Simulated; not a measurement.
The calculation used an electronic-structure code, DFT PBE, scalar-relativistic, plane waves, PAW. Settings: cutoff 420 eV, Γ-centred meshes spaced at most about 0.3 Å⁻¹, and about 0.25 Å⁻¹ or finer for metals (2π included), Gaussian smearing. No spin polarisation.

Temperature and zero-point effects are left out.

**Question.** Order these relaxed structures of Ga2SbP3 by energy, lowest first, with the energy over the lowest of them.
A.

```
Ga Sb P
1.0
     3.46678    0.00000    0.00000
     0.00000    3.46678    0.00000
     0.00000    0.00000    9.06742
Ga Sb P
2 1 3
Direct
  0.50000 0.50000 0.83841
  0.50000 0.50000 0.16159
  0.50000 0.50000 0.50000
  0.00000 0.00000 0.00000
  0.00000 0.00000 0.72263
  0.00000 0.00000 0.27737
```

B.

```
Ga Sb P
1.0
     5.34590    0.00000    0.00000
    -2.67295    4.62968    0.00000
     0.00000    0.00000   11.13642
Ga Sb P
4 2 6
Direct
  0.66667 0.33333 0.02625
  0.33333 0.66667 0.97375
  0.33333 0.66667 0.52625
  0.66667 0.33333 0.47375
  0.00000 0.00000 0.00000
  0.00000 0.00000 0.50000
  0.19482 0.38963 0.75000
  0.61037 0.80518 0.75000
  0.19482 0.80518 0.75000
  0.80518 0.61037 0.25000
  0.38963 0.19482 0.25000
  0.80518 0.19482 0.25000
```

**Answer.** B (0 meV/atom), A (92 meV/atom). Forms: B P6_3/mmc; A P4/mmm. Counting P or Sb atoms around Ga (for each partner element, those within 1.25 times its shortest distance or 1.15 times the sum of covalent radii, where it is the nearest in units of that sum or under 1.3; the shortest distance is added where it is long for a bond): B has Ga 6 from 2.8 Å; A has Ga 9. B holds P–P units of three or more atoms (shortest 2.22 Å); in A the shortest P–P distance is 2.52 Å, near bonding range too. Both come from invented guesses. Even the lowest of the cells shown lies +0.25 eV/atom against the elements.

These runs have no spin–orbit coupling, which can matter for Sb. Cells relaxed within their symmetry can be saddle points. Some types were kept out of the candidates beforehand, so the set may lack a known form.
